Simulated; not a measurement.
## EuPd2: single run

The command:

```bash
dft run input.yaml --threads 1 --pin off --max-ram 2560MiB --backend cpu --events-out ev --progress --plain --runs-dir out
```

The input file (plane waves):

```yaml
crystal:
  lattice:
    - [0.0, 4.21969257, 0.0]
    - [4.21969257, 0.0, 0.0]
    - [2.10984628, 2.10984628, -5.13837886]
  atoms:
    - { symbol: Pd, position: [0.75, 0.25, 0.5] }
    - { symbol: Pd, position: [0.25, 0.75, 0.5] }
    - { symbol: Eu, position: [0.0, 0.0, 0.0], spin: 6.8 }
kpoints:
  mp_grid: { grid: [5, 5, 5], shift: [0, 0, 0] }
magnetization:
  spin_polarized: true
scf:
  occupations: { method: fermi_dirac }
  max_iter: 50
hamiltonian:
  pseudopotentials: { kind: paw }
  xc: pbe
basis:
  ecutwfc: 420
  ENCUT: 60
output:
  forces: true
  stress: true
  eigenvalues: true
```

Origin of the cell: a known structure type with other elements, at an estimated volume, so it need not be a known compound.

Output:

```
Error: YAML parse error: error: line 22 column 3: unknown field `ENCUT`, expected one of ecutwfc, ecutrho_ratio, smooth_cutoff_half_width, xc_grid, low_memory, fft_grid_basis, precision, gaussian, splines
  --> <input>:22:3
   |
20 | basis:
21 |   ecutwfc: 420
22 |   ENCUT: 60
   |   ^ unknown field `ENCUT`, expected one of ecutwfc, ecutrho_ratio, smooth_cutoff_half_width, xc_grid, low_memory, fft_grid_basis, precision, gaussian, splines
23 | output:
24 |   forces: true
   |
```

Problem. What went wrong?

Solution. It holds a keyword of another program: `basis.ENCUT` typed as 60. The program refused the input.

The run behind this (3 atoms in its input) lasted 0.01 s of wall time on one thread (processor not recorded). The program was a development build.
